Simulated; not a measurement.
Method: DFT PBE, scalar-relativistic, plane waves, PAW. All cells share a 420 eV cutoff and Γ-centred k meshes spaced about 0.3 Å⁻¹ or finer (0.25 for metals, 2π included). These runs have no spin polarisation.

These are static total energies at zero pressure.

Compare these two cells of Cu₄Bi₂S, each relaxed at this level.

A.

```xyz
7
Lattice="4.1766 0.0000 0.0000 -2.0883 3.6171 0.0000 0.0000 0.0000 10.4653" Properties=species:S:1:pos:R:3 pbc="T T T"
Cu    0.0000    2.4114    0.0000
Cu    2.0883    1.2057    0.0000
Cu    0.0000    2.4114    5.2327
Cu    2.0883    1.2057    5.2327
Bi    0.0000    0.0000    6.8473
Bi    0.0000    0.0000    3.6180
S     0.0000    0.0000    0.0000
```

B.

```xyz
7
Lattice="-2.8936 2.8936 4.0439 2.8936 -2.8936 4.0439 2.8936 2.8936 -4.0439" Properties=species:S:1:pos:R:3 pbc="T T T"
Cu    1.6548    1.6548    0.0000
Cu    1.2388    1.2388    4.0439
Cu    1.2388   -1.2388    4.0439
Cu   -1.2388    1.2388    4.0439
Bi    0.0000    2.8936    2.0220
Bi    2.8936    0.0000    2.0220
S     0.0000    0.0000    0.0000
```

Question: Which form is favoured at zero pressure, and by what margin per atom?

Answer: A is lower, by 68 meV/atom. A has space group P6/mmm (No. 191), 22.6 Å³/atom and no gap on its mesh; B has space group I4/mmm (No. 139), 19.3 Å³/atom and no gap. Counting Bi or Cu atoms around S (for each partner element, those within 1.25 times its shortest distance or 1.15 times the sum of covalent radii, where it is the nearest in units of that sum or under 1.3), A has S 6 and B has S 4. Even the lower one lies +0.12 eV/atom against the reference forms of the elements (uncorrected), so neither is stable at this level. In A, Cu on its first site has 3 S at 2.41 Å and 3 Cu at 2.41 Å; Bi has 6 Cu at 2.90 Å, 1 Bi at 3.23 Å and 1 S at 3.62 Å; around S lie 6 Cu at 2.41 Å and 2 Bi at 3.62 Å; 1 more site not described. In B, Cu is surrounded by 1 S at 2.34 Å, 2 Cu at 2.48 Å and 4 Bi at 2.89 Å; Bi is surrounded by 8 Cu at 2.89 Å; S has 4 Cu at 2.34 Å. Both come from trial cells of a structure search, whose lowest cell (P-3m1, 19.2 Å³/atom) lies 21 meV/atom below the lower of the two.

These runs have no spin–orbit coupling, which can matter for Bi. No Hubbard U is applied to the 3d shell of Cu. Trial moments fell under 0.15 μB along the way in P6/mmm; another start might hold them. Cells relaxed within their symmetry can be saddle points. Some structure types and database cells were kept out of the candidates from the start, so a known form may be missing.

Time and hardware: 4 of the runs behind this (PBE cell relaxation; inputs of 7 atoms) took 2.2 to 4.3 min of wall time each, on one thread of Arm Neoverse V1. Launch command: `dft run input.yaml --threads 1 --pin off --max-ram 2560MiB --backend cpu --events-out ev --progress --plain --runs-dir out`. The hosts were shared, so the times are rough. The program was a development build.
